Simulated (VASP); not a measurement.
**LuN in VASP: one cell, several levels of theory**

LuN built on the rocksalt prototype, under +1.8 % shear in the xy plane is computed at one geometry. Runs: PBE, r2SCAN.

The runs shown are made with VASP 6.6.1. PAW datasets, plane waves. Computed at 0 K without zero-point motion; spin polarisation is off.

**1. The system as given**

The cell comes from an earlier relaxation with r2SCAN in another program, then strained, with the atoms relaxed again.

It is orthorhombic, Immm (No. 71); a = 3.319 Å, b = 3.381 Å, c = 4.738 Å in the conventional setting, 13.29 Å³ an atom. Around Lu lie 6 N at 2.37 Å; around N lie 6 Lu at 2.37 Å.

Structure file:

```cif
data_structure
_symmetry_space_group_name_H-M 'P 1'
_symmetry_Int_Tables_number 1
_cell_length_a 3.3502
_cell_length_b 3.3502
_cell_length_c 3.3810
_cell_angle_alpha 59.696
_cell_angle_beta 59.696
_cell_angle_gamma 59.391
_cell_volume 26.59
loop_
_atom_site_label
_atom_site_type_symbol
_atom_site_fract_x
_atom_site_fract_y
_atom_site_fract_z
_atom_site_occupancy
Lu1 Lu 0.00000 0.00000 0.00000 1
N1 N 0.50000 0.50000 0.50000 1
```

**2. Single point with PBE**

INCAR

```
ENCUT = 520.000000
SIGMA = 0.020000
EDIFF = 1.00e-07
GGA = PE
PREC = Accurate
IBRION = -1
ISIF = 2
ISMEAR = -1
NBANDS = 14
NELM = 120
NSW = 0
LASPH = .TRUE.
LCHARG = .TRUE.
LELF = .TRUE.
LWAVE = .FALSE.
LREAL = .FALSE.
```

KPOINTS

```
KPOINTS created by Atomic Simulation Environment
0
Gamma
10 10 10
0 0 0
```

KPOINTS_OPT

```
special points
7
Reciprocal
0.0000000000 0.0000000000 0.0000000000 1
0.5000000000 0.0000000000 0.5000000000 1
0.6250000000 0.2500000000 0.6250000000 1
0.3750000000 0.3750000000 0.7500000000 1
0.5000000000 0.5000000000 0.5000000000 1
0.5000000000 0.2500000000 0.7500000000 1
0.5000000000 0.5000000000 0.0000000000 1
```

POSCAR

```
Lu N
 1.0000000000000000
     0.0217939389000000    2.3689064005999998    2.3689064005999998
     2.3689064005999998    0.0217939389000000    2.3689064005999998
     2.3907003394999999    2.3907003394999999    0.0000000000000000
 Lu  N
   1   1
Cartesian
  0.0000000000000000  0.0000000000000000  0.0000000000000000
  2.3907003394999999  2.3907003394999999  2.3689064005999998
```

The run uses the recommended PBE PAW datasets (14 valence electrons a neutral cell).

On the command line:

```
$ mpirun -np 1 vasp_std
```

Printed to the terminal (iteration lines stand in OSZICAR):

```text
POSCAR found type information on POSCAR LuN
 POSCAR found :  2 types and       2 ions
 LDA part: xc-table for (Slater+PW92), standard interpolation
 POSCAR, INCAR and KPOINTS ok, starting setup
 FFT: planning ... GRIDC
 FFT: planning ... GRID_SOFT
 FFT: planning ... GRID
 WAVECAR not read
 entering main loop
 Start KPOINTS_OPT (optional k-point list driver)
k-point batch [1-7\7]
```

OSZICAR:

```text
N       E                     dE             d eps       ncg     rms          rms(c)
DAV:   1     0.428328346604E+02    0.42833E+02   -0.65905E+03  6978   0.118E+03
DAV:   2    -0.162650426162E+02   -0.59098E+02   -0.54668E+02  8054   0.430E+02
DAV:   3    -0.187727940544E+02   -0.25078E+01   -0.24933E+01  6830   0.735E+01
DAV:   4    -0.187867802806E+02   -0.13986E-01   -0.13978E-01  6884   0.313E+00
DAV:   5    -0.187870023034E+02   -0.22202E-03   -0.22202E-03  6442   0.265E-01    0.278E+01
DAV:   6    -0.166040906320E+02    0.21829E+01   -0.94456E+00  7644   0.314E+01    0.237E+01
DAV:   7    -0.165427801048E+02    0.61311E-01   -0.55781E-01  7244   0.788E+00    0.155E+01
DAV:   8    -0.165474014523E+02   -0.46213E-02   -0.53539E-02  7350   0.379E+00    0.317E+00
DAV:   9    -0.165459898472E+02    0.14116E-02   -0.31532E-03  7444   0.612E-01    0.390E-01
DAV:  10    -0.165461116506E+02   -0.12180E-03   -0.28776E-04  7656   0.219E-01    0.997E-02
DAV:  11    -0.165461091109E+02    0.25397E-05   -0.20885E-05  6494   0.502E-02    0.230E-02
DAV:  12    -0.165461095162E+02   -0.40528E-06   -0.35381E-06  7410   0.198E-02    0.449E-03
DAV:  13    -0.165461095493E+02   -0.33179E-07   -0.82803E-08  3426   0.360E-03
   1 F= -.16546110E+02 E0= -.16546104E+02  d E =-.112270E-04
       N       E                     dE             ncg
DAV:   1     0.279032812722E+04   -0.41372E+04      288
DAV:   2     0.243883331023E+04   -0.35149E+03      318
DAV:   3     0.242623653420E+04   -0.12597E+02      282
DAV:   4     0.242618180332E+04   -0.54731E-01      262
DAV:   5     0.242618051141E+04   -0.12919E-02      296
DAV:   6     0.242618050753E+04   -0.38872E-05      260
DAV:   7     0.242618050748E+04   -0.51863E-07      218
```

The lines after F= are the extra pass for the points of KPOINTS_OPT, at fixed density; their E is not a total energy.

From OUTCAR:

```text
k-points           NKPTS =    171   k-points in BZ     NKDIM =    171   number of bands    NBANDS=     14

   NELECT =      14.0000    total number of electrons

   dimension x,y,z NGX =    28 NGY =   28 NGZ =   28
   dimension x,y,z NGXF=    56 NGYF=   56 NGZF=   56

  energy-cutoff  :      520.00
  volume of cell :       26.59
      direct lattice vectors                 reciprocal lattice vectors
     0.021793939  2.368906401  2.368906401    -0.213027713  0.213027713  0.211067858
     2.368906401  0.021793939  2.368906401     0.213027713 -0.213027713  0.211067858
     2.390700339  2.390700339  0.000000000     0.209143736  0.209143736 -0.211067858

 k-points in reciprocal lattice and weights: KPOINTS created by Atomic Simulation Env
   0.00000000  0.00000000  0.00000000       0.001
   0.10000000  0.00000000  0.00000000       0.004
   0.20000000  0.00000000  0.00000000       0.004
   0.30000000 -0.00000000  0.00000000       0.004
   0.40000000  0.00000000  0.00000000       0.004
   0.50000000  0.00000000  0.00000000       0.002
   0.10000000  0.10000000  0.00000000       0.002
   0.20000000  0.10000000  0.00000000       0.004
[... 163 more k-points ...]

 E-fermi :   4.0380

 k-point     1 :       0.0000    0.0000    0.0000
  band No.  band energies     occupation
      1     -20.6078      2.00000
      2     -20.6069      2.00000
      3     -20.6054      2.00000
      4      -9.8357      2.00000
      5       3.8731      1.99948
      6       3.9161      1.99551
      7       3.9636      1.95263
      8       7.3558      0.00000
      9       7.4209      0.00000
     10       7.6229      0.00000
     11       7.8226      0.00000
     12       9.8030      0.00000
     13       9.8038      0.00000
     14      15.8300      0.00000

 k-point     2 :       0.1000    0.0000    0.0000
  band No.  band energies     occupation
      1     -20.7030      2.00000
      2     -20.6151      2.00000
      3     -20.6148      2.00000
      4      -9.6401      2.00000
      5       3.1757      2.00000
      6       3.4951      2.00000
      7       3.5649      2.00000
      8       7.5100      0.00000
      9       7.6436      0.00000
     10       7.8243      0.00000
     11       8.5589      0.00000
     12      10.3684      0.00000
     13      10.3688      0.00000
     14      16.6071      0.00000

 k-point     3 :       0.2000    0.0000    0.0000
  band No.  band energies     occupation
      1     -20.9459      2.00000
      2     -20.6367      2.00000
      3     -20.6341      2.00000
      4      -9.1222      2.00000
      5       1.7319      2.00000
      6       2.7273      2.00000
      7       2.8135      2.00000
      8       7.6876      0.00000
      9       8.4088      0.00000
     10       8.5705      0.00000
     11       9.9757      0.00000
     12      11.7276      0.00000
     13      11.7314      0.00000
     14      18.4613      0.00000

 k-point     4 :       0.3000   -0.0000    0.0000
  band No.  band energies     occupation
      1     -21.2265      2.00000
      2     -20.6635      2.00000
      3     -20.6574      2.00000
      4      -8.4552      2.00000
      5       0.3466      2.00000
      6       2.0079      2.00000
      7       2.1078      2.00000
      8       8.2564      0.00000
      9       9.5119      0.00000
     10       9.6838      0.00000
     11      11.2430      0.00000
     12      13.3612      0.00000
     13      13.3711      0.00000
     14      19.3309      0.00000

 k-point     5 :       0.4000    0.0000    0.0000
  band No.  band energies     occupation
      1     -21.4402      2.00000
      2     -20.6850      2.00000
      3     -20.6760      2.00000
      4      -7.8705      2.00000
      5      -0.6632      2.00000
      6       1.5287      2.00000
      7       1.6374      2.00000
      8       9.2845      0.00000
      9      10.6713      0.00000
     10      10.8535      0.00000
     11      11.6054      0.00000
     12      14.8784      0.00000
     13      14.8929      0.00000
     14      18.3577      0.00000

[... the tables of k-points 6 to 171 left out ...]

  Total        0.2888572      0.2888572      0.2785662     -0.4513190      0.0000000      0.0000000
  in kB       17.4083216     17.4083216     16.7881220    -27.1992719      0.0000000      0.0000000
  external PRESSURE =      17.2015884 kB  Pullay stress =       0.0000000 kB

 POSITION                                       TOTAL-FORCE (eV/Angst)
 -----------------------------------------------------------------------------------
      0.00000      0.00000      0.00000        -0.000000     -0.000000     -0.000000
      2.39070      2.39070      2.36891         0.000000      0.000000      0.000000
 -----------------------------------------------------------------------------------
    total drift:                                0.000000      0.000000      0.000000

  FREE ENERGIE OF THE ION-ELECTRON SYSTEM (eV)
  ---------------------------------------------------
  free  energy   TOTEN  =       -16.5461095493 eV

  energy  without entropy=      -16.5460983223  energy(sigma->0) =      -16.54610394
```

It took 2.1 min on 1 MPI rank of Intel Xeon Platinum 8488C, shared host; peak memory 0.23 GiB.

The levels at the points of KPOINTS_OPT are read from vasprun.xml.

Near the gap, in eV above the top of the last filled band v; c is the band after it:

| point | v−1 | v | c | c+1 |
| --- | --- | --- | --- | --- |
| Γ | -0.05 | 0.00 | 3.39 | 3.46 |
| X | -0.60 | -0.60 | 0.17 | 7.89 |
| U | -2.10 | -1.55 | 2.68 | 7.04 |
| K | -2.10 | -1.46 | 2.62 | 7.12 |
| L | -2.51 | -2.39 | 6.30 | 7.01 |
| W | -2.00 | -2.00 | 4.47 | 4.47 |

Gap with PBE: 0.17 eV, valence top at Γ, conduction bottom at (0.50, 0.50, 0.00). Least direct gap: 0.71 eV. Pressure: 1.72 GPa; the forces vanish within 0.01 eV/Å.

The maps below are laid out on this run's own conventional cell (a, b, c = 3.319, 3.381, 4.738 Å).

Density in a lattice plane of the grid's cell (edges 3.32 and 4.74 Å, at 0.000 of the third edge), which holds Lu and N.

Ten even steps from '0' (0.07 e/Å³) to '9' (3.79 e/Å³):
```
9864100000001468
6642100000001246
3321000000000123
1100000000000001
0000000000000000
1100000000000001
2211000000000112
6532100000001235
9863100000001368
9973100000001379
9863100000001368
6532100000001235
2211000000000112
1100000000000001
0000000000000000
1100000000000001
3321000000000123
6642100000001246
9864100000001468
9974200000002479
```
Columns run along the first of these edges and rows up along the second, over one cell in 16 and 20 even steps from the bottom left corner. Atoms in the plane (fractional): Lu at (0.00, 0.00), N at (0.00, 0.50).

ELF in the same plane.

Values, 12 rows by 8 columns:
```
0.06 0.19 0.22 0.07 0.10 0.07 0.22 0.19
0.27 0.24 0.10 0.06 0.10 0.06 0.10 0.24
0.25 0.22 0.16 0.11 0.11 0.11 0.16 0.22
0.76 0.73 0.58 0.26 0.11 0.26 0.58 0.73
0.66 0.81 0.76 0.37 0.11 0.37 0.76 0.81
0.07 0.68 0.79 0.40 0.11 0.40 0.79 0.68
0.66 0.81 0.76 0.37 0.11 0.37 0.76 0.81
0.76 0.73 0.58 0.26 0.11 0.26 0.58 0.73
0.25 0.22 0.16 0.11 0.11 0.11 0.16 0.22
0.27 0.24 0.10 0.06 0.10 0.06 0.10 0.24
0.06 0.19 0.22 0.07 0.10 0.07 0.22 0.19
0.00 0.07 0.26 0.08 0.10 0.08 0.26 0.07
```
Columns run along the first of these edges and rows up along the second, over one cell in 8 and 12 even steps from the bottom left corner. Atoms in the plane (fractional): Lu at (0.00, 0.00), N at (0.00, 0.50).

Both are smooth fields of the valence electrons: close to the nuclei they are not physical.

Outside the cores ELF peaks at 0.83 in the shell around N, 0.7 Å from N.

**3. Single point with r2SCAN**

INCAR: that of step 2 with these lines changed.

```diff
@@ -3,3 +3,4 @@
 EDIFF = 1.00e-07
-GGA = PE
+ALGO = Normal
+METAGGA = R2SCAN
 PREC = Accurate
```

KPOINTS is that of step 2.

KPOINTS_OPT is that of step 2.

POSCAR is that of step 2.

On the command line:

```
$ mpirun -np 1 vasp_std
```

Standard output, without the iteration lines:

```text
POSCAR found type information on POSCAR LuN
 POSCAR found :  2 types and       2 ions
 -----------------------------------------------------------------------------
|                                                                             |
|                                                                             |
|     You enforced a specific xc type in the INCAR file but a different       |
|     I HOPE YOU KNOW WHAT YOU ARE DOING!                                     |
|                                                                             |
 -----------------------------------------------------------------------------

 LDA part: xc-table for (None), standard interpolation
 POSCAR, INCAR and KPOINTS ok, starting setup
 FFT: planning ... GRIDC
 FFT: planning ... GRID_SOFT
 FFT: planning ... GRID
 WAVECAR not read
 entering main loop
 Start KPOINTS_OPT (optional k-point list driver)
k-point batch [1-7\7]
```

OSZICAR:

```text
N       E                     dE             d eps       ncg     rms          rms(c)
DAV:   1     0.647024736419E+01    0.64702E+01   -0.66834E+03  6586   0.121E+03
DAV:   2    -0.534298564883E+02   -0.59900E+02   -0.55338E+02  7778   0.419E+02
DAV:   3    -0.563327790774E+02   -0.29029E+01   -0.28797E+01  7020   0.838E+01
DAV:   4    -0.563518676452E+02   -0.19089E-01   -0.19076E-01  6868   0.388E+00
DAV:   5    -0.563520242795E+02   -0.15663E-03   -0.15663E-03  6584   0.270E-01    0.315E+01
DAV:   6    -0.514994891247E+02    0.48525E+01   -0.63395E+00  7768   0.362E+01    0.233E+01
DAV:   7    -0.516237419964E+02   -0.12425E+00   -0.33437E-01  6776   0.550E+00    0.132E+01
DAV:   8    -0.516359713211E+02   -0.12229E-01   -0.42012E-02  7260   0.443E+00    0.139E+00
DAV:   9    -0.516351694294E+02    0.80189E-03   -0.72185E-03  8140   0.565E-01    0.649E-01
DAV:  10    -0.516353243037E+02   -0.15487E-03   -0.15197E-03  7652   0.423E-01    0.588E-02
DAV:  11    -0.516353084354E+02    0.15868E-04   -0.12572E-04  7556   0.116E-01    0.330E-02
DAV:  12    -0.516353114649E+02   -0.30295E-05   -0.15023E-05  7332   0.375E-02    0.375E-03
DAV:  13    -0.516353113641E+02    0.10085E-06   -0.49306E-07  5660   0.637E-03    0.114E-03
DAV:  14    -0.516353113050E+02    0.59070E-07   -0.40151E-08  5000   0.193E-03
   1 F= -.51635311E+02 E0= -.51635311E+02  d E =-.112821E-08
       N       E                     dE             ncg
DAV:   1     0.273842900460E+04   -0.41891E+04      270
DAV:   2     0.236710824439E+04   -0.37132E+03      318
DAV:   3     0.235186485947E+04   -0.15243E+02      272
DAV:   4     0.235180052979E+04   -0.64330E-01      294
DAV:   5     0.235179947747E+04   -0.10523E-02      256
DAV:   6     0.235179947208E+04   -0.53835E-05      286
DAV:   7     0.235179947201E+04   -0.70081E-07      220
```

From OUTCAR:

```text
k-points           NKPTS =    171   k-points in BZ     NKDIM =    171   number of bands    NBANDS=     14

   NELECT =      14.0000    total number of electrons

   dimension x,y,z NGX =    28 NGY =   28 NGZ =   28
   dimension x,y,z NGXF=    56 NGYF=   56 NGZF=   56

  energy-cutoff  :      520.00
  volume of cell :       26.59
      direct lattice vectors                 reciprocal lattice vectors
     0.021793939  2.368906401  2.368906401    -0.213027713  0.213027713  0.211067858
     2.368906401  0.021793939  2.368906401     0.213027713 -0.213027713  0.211067858
     2.390700339  2.390700339  0.000000000     0.209143736  0.209143736 -0.211067858

 k-points in reciprocal lattice and weights: KPOINTS created by Atomic Simulation Env
   0.00000000  0.00000000  0.00000000       0.001
   0.10000000  0.00000000  0.00000000       0.004
   0.20000000  0.00000000  0.00000000       0.004
   0.30000000 -0.00000000  0.00000000       0.004
   0.40000000  0.00000000  0.00000000       0.004
   0.50000000  0.00000000  0.00000000       0.002
   0.10000000  0.10000000  0.00000000       0.002
   0.20000000  0.10000000  0.00000000       0.004
[... 163 more k-points ...]

 E-fermi :   4.0402

 k-point     1 :       0.0000    0.0000    0.0000
  band No.  band energies     occupation
      1     -21.7938      2.00000
      2     -21.7934      2.00000
      3     -21.7926      2.00000
      4     -10.8194      2.00000
      5       3.6641      2.00000
      6       3.7097      2.00000
      7       3.7601      2.00000
      8       7.5713      0.00000
      9       7.6621      0.00000
     10       7.8372      0.00000
     11       8.3233      0.00000
     12      10.0114      0.00000
     13      10.0125      0.00000
     14      16.6467      0.00000

 k-point     2 :       0.1000    0.0000    0.0000
  band No.  band energies     occupation
      1     -21.8897      2.00000
      2     -21.8013      2.00000
      3     -21.7993      2.00000
      4     -10.6261      2.00000
      5       2.9931      2.00000
      6       3.2804      2.00000
      7       3.3538      2.00000
      8       7.7690      0.00000
      9       7.8642      0.00000
     10       8.0448      0.00000
     11       9.0458      0.00000
     12      10.5933      0.00000
     13      10.5943      0.00000
     14      17.4153      0.00000

 k-point     3 :       0.2000    0.0000    0.0000
  band No.  band energies     occupation
      1     -22.1304      2.00000
      2     -21.8217      2.00000
      3     -21.8167      2.00000
      4     -10.1145      2.00000
      5       1.5433      2.00000
      6       2.4933      2.00000
      7       2.5830      2.00000
      8       7.9762      0.00000
      9       8.6449      0.00000
     10       8.8053      0.00000
     11      10.4959      0.00000
     12      12.0018      0.00000
     13      12.0053      0.00000
     14      19.2280      0.00000

 k-point     4 :       0.3000   -0.0000    0.0000
  band No.  band energies     occupation
      1     -22.4090      2.00000
      2     -21.8466      2.00000
      3     -21.8381      2.00000
      4      -9.4580      2.00000
      5       0.1383      2.00000
      6       1.7506      2.00000
      7       1.8542      2.00000
      8       8.5716      0.00000
      9       9.7695      0.00000
     10       9.9394      0.00000
     11      11.7964      0.00000
     12      13.6992      0.00000
     13      13.7105      0.00000
     14      19.9610      0.00000

 k-point     5 :       0.4000    0.0000    0.0000
  band No.  band energies     occupation
      1     -22.6214      2.00000
      2     -21.8666      2.00000
      3     -21.8553      2.00000
      4      -8.8877      2.00000
      5      -0.8811      2.00000
      6       1.2542      2.00000
      7       1.3667      2.00000
      8       9.6285      0.00000
      9      10.9483      0.00000
     10      11.1308      0.00000
     11      12.1057      0.00000
     12      15.2659      0.00000
     13      15.2844      0.00000
     14      19.1137      0.00000

[... the tables of k-points 6 to 171 left out ...]

  Total       -0.2788127     -0.2788127     -0.2897134     -0.4815604      0.0000000      0.0000000
  in kB      -16.8029734    -16.8029734    -17.4599174    -29.0218058      0.0000000      0.0000000
  external PRESSURE =     -17.0219547 kB  Pullay stress =       0.0000000 kB

 POSITION                                       TOTAL-FORCE (eV/Angst)
 -----------------------------------------------------------------------------------
      0.00000      0.00000      0.00000        -0.000000      0.000000      0.000000
      2.39070      2.39070      2.36891         0.000000     -0.000000      0.000000
 -----------------------------------------------------------------------------------
    total drift:                                0.000000      0.000000      0.000000

  FREE ENERGIE OF THE ION-ELECTRON SYSTEM (eV)
  ---------------------------------------------------
  free  energy   TOTEN  =       -51.6353113050 eV

  energy  without entropy=      -51.6353113039  energy(sigma->0) =      -51.63531130
```

It took 5.7 min on 1 MPI rank of Intel Xeon Platinum 8488C, shared host; peak memory 0.24 GiB.

The levels at the points of KPOINTS_OPT are read from vasprun.xml.

Band energies at the special points (eV, zero at the top of v, the last band that the electrons fill by count):

| point | v−1 | v | c | c+1 |
| --- | --- | --- | --- | --- |
| Γ | -0.05 | 0.00 | 3.81 | 3.90 |
| X | -0.65 | -0.65 | 0.58 | 8.28 |
| U | -2.18 | -1.61 | 3.12 | 7.62 |
| K | -2.18 | -1.52 | 3.05 | 7.70 |
| L | -2.58 | -2.46 | 6.87 | 7.66 |
| W | -2.05 | -2.05 | 4.95 | 4.95 |

r2SCAN gives an indirect gap of 0.58 eV, from Γ to (0.50, 0.50, 0.00); the least direct gap is 1.16 eV. The pressure is -1.70 GPa; the forces vanish within 0.01 eV/Å.

**4. Results**

```
 level  gap (eV)  pressure (GPa)
   PBE      0.17            1.72
r2SCAN      0.58           -1.70
```

What this shows: The gap runs from 0.17 eV (PBE) to 0.58 eV (r2SCAN). Spin-orbit coupling is left out, though the cell holds Lu (Z = 71); in an element this heavy it can shift bands and gaps by tenths of an eV. At this one volume the pressure spans -1.7 GPa (r2SCAN) to 1.7 GPa (PBE): PBE wants the largest cell and r2SCAN the smallest.
